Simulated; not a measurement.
Cu Kα1 powder pattern (kinematic, no thermal factors).
```
2θ (°)  relative intensity
 20.74                   2
 24.78                 100
 28.69                   8
 28.70                   4
 41.02                  23
 41.03                  46
 48.51                  32
 48.53                  16
 50.83                   3
 59.40                   8
 59.43                   4
 65.36                   6
 65.37                  13
 67.28                   1
 67.28                   1
 67.30                   1
 74.72                  15
 74.75                   8
 80.13                   7
 80.14                   4
 80.17                   4
 88.96                   2
 88.99                   5
```

The pattern is computed from a structure relaxed with DFT PBE, scalar-relativistic, plane waves, PAW. No spin polarisation. Its elements are Al, Ga, Sb.

Task: Give the structure.

Result: AlGa$_{2}$Sb$_{3}$.
Space group I-4m2 (No. 119). a = 4.397 Å, b = 4.397 Å, c = 18.648 Å, α = 90.00°, β = 90.00°, γ = 90.00°
```
atom  site  symmetry       x       y       z
  Al    2c      -4m2  0.0000  0.5000  0.2500
  Ga    4f      2mm. 0.5000  0.0000  0.4169
  Sb    2a      -4m2  0.0000  0.0000  0.0000
  Sb    4e      2mm. 0.5000  0.5000  0.1666
```

A pattern alone doesn't exclude other cells with like lines; this is the one computed.

The structure comes from a generated guess; another structure or a mixture of phases may lie lower.

Wall time of the runs with 6 atoms in the input, where recorded: PBE cell relaxation, 13 min; PBE single point, 14 min. They ran on one thread of AMD EPYC (Zen 3). Launch command: `dft run input.yaml --threads 1 --pin off --max-ram 2560MiB --backend cpu --events-out ev --progress --plain --runs-dir out`. Each time covers all that its run computed. The hosts were shared, and the program was a development build.
